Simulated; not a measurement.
**Gd2YN3: which spin order is lowest?**

Theory: DFT PBE, scalar-relativistic, plane waves, PAW. All cells share a 420 eV cutoff and Γ-centred k meshes spaced about 0.3 Å⁻¹ or finer (0.25 for metals, 2π included). Collinear spin where magnetic atoms keep a moment.

The cell below was relaxed from parallel moments. Cell and atoms were then relaxed again from each of the other starts listed; signs follow the order of the atoms, and wave vectors are in units of this cell's reciprocal vectors.

```
Y Gd N
1.0
     3.50574    0.00000    0.00000
    -1.75287    3.03606    0.00000
     0.00000    0.00000    8.59143
Y Gd N
1 2 3
Direct
  0.00000 0.00000 0.00000
  0.33333 0.66667 0.33189
  0.66667 0.33333 0.66810
  0.66667 0.33333 0.16402
  0.33333 0.66667 0.83598
  0.00000 0.00000 0.50000
```

A. parallel moments
B. cell doubled with wave vector (0, 0, ½), moments reversed in the second half
C. opposed moments in the cell: · ↑ ↓ · · ·

Task: Rank the orders by energy.

Result: A (ferromagnetic moments up to 6.9 μB) is level with B within the noise.

| start | ends with | ΔE (meV/atom) | largest site moment (μB) | net moment (μB/atom) | V (Å³/atom) | gap on mesh (eV) | group |
| --- | --- | --- | --- | --- | --- | --- | --- |
| A | ferromagnetic | 0 | 6.85 | 2.33 | 15.24 | 0.00 | P-3m1 |
| B | opposed | 0 | 6.85 | 0.00 | 15.24 | 0.00 | P-3m1 |
| C | opposed | 1 | 6.84 | 0.00 | 15.25 | 0.17 | P-3m1 |

Only these collinear orders were computed (2 further starts didn't finish or ended in doubt).

The k mesh leaves some 4 meV/atom of noise in the energy of each metallic cell. The 4f shell of Gd is treated without a Hubbard U, which places its levels poorly.

Time and hardware: 3 of the runs behind this (PBE cell relaxation; inputs of 6 to 12 atoms) needed 2.7 to 5.9 min of wall time each, on one thread of Intel Xeon Platinum 8259CL (Skylake/Cascade Lake). Launch command: `dft run input.yaml --threads 1 --pin off --max-ram 2560MiB --backend cpu --events-out ev --progress --plain --runs-dir out`. The hosts were shared with other jobs. The program was a development build.
